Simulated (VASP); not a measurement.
Write an ASE script for VASP 6.6.1 that does the following.

```yaml
Task: relaxation of the atoms
Functional: r2SCAN
Potentials_or_basis: VASP PAW PBE potentials, release 64 (Pt, Te)
Cutoff: 520 eV
k_mesh: 5 × 5 × 5
Occupations: gaussian, width 0.05 eV
Spin: no spin polarisation
Optimiser: LBFGS
Further_INCAR_settings: ALGO = Normal; EDIFF = 1.00e-06
```

The structure of TePt lies in POSCAR:

```
TePt
1.0
    0.0000000000      3.2450425500      3.2450425500
    3.2450425500      0.0000000000      3.2450425500
    3.2450425500      3.2450425500      0.0000000000
Pt Te
1 1
Direct
    0.0022910000     -0.0002910000      0.0013570000
    0.2432030000      0.2425970000      0.2648540000
```

The cell comes from a database or a generator and needn't be the stable form of this composition.

The cell isn't the ideal one: atoms moved at random, drawn with an rms of 0.05 Å.

These files were run (other wordings do the same):

run.py

```python
from ase.calculators.vasp import Vasp
from ase.io import read
from ase.optimize import LBFGS

atoms = read('POSCAR')
calc = Vasp(
    directory='calc',
    xc='r2scan',
    pp='PBE',
    setups='recommended',
    prec='Accurate',
    encut=520,
    ediff=1e-06,
    ismear=0,
    sigma=0.05,
    lreal=False,
    lasph=True,
    nelm=100,
    algo='Normal',
    isif=2,
    lwave=False,
    lcharg=False,
    lmixtau=True,
    kpts=[5, 5, 5],
    gamma=True,
)
atoms.calc = calc
opt = LBFGS(atoms, trajectory='relax.traj')
converged = opt.run(fmax=0.02, steps=40)
print('converged:', converged)

print('energy (eV):', atoms.get_potential_energy())
print('free energy (eV):', atoms.get_potential_energy(force_consistent=True))
print('forces (eV/A):')
print(atoms.get_forces())
print('stress (eV/A^3, Voigt):', atoms.get_stress())
print('Fermi level (eV):', calc.get_fermi_level())
print('cell (A, degrees):', atoms.cell.cellpar())
print('volume (A^3):', atoms.get_volume())
print('scaled positions:')
print(atoms.get_scaled_positions())
```

Potentials or basis: VASP PAW PBE potentials, release 64 (Pt, Te).

Launch:

```bash
$ python run.py
```

Results of the run:

- Energy gained by relaxing: 1.6 meV/atom
- Ionic steps: 3
- Pressure after relaxing: -12.1 GPa
- Largest force after relaxing: 0.009 eV/Å
- Band gap on the k mesh: none (metal or under the smearing width)

Caveat: the PAW data sets were made with another functional, which shifts forces and pressure a little.

It took 9.8 min on 1 thread of Intel(R) Xeon(R) Platinum 8375C CPU @ 2.90GHz (Ice Lake), on a shared host, peak memory 0.25 GiB.
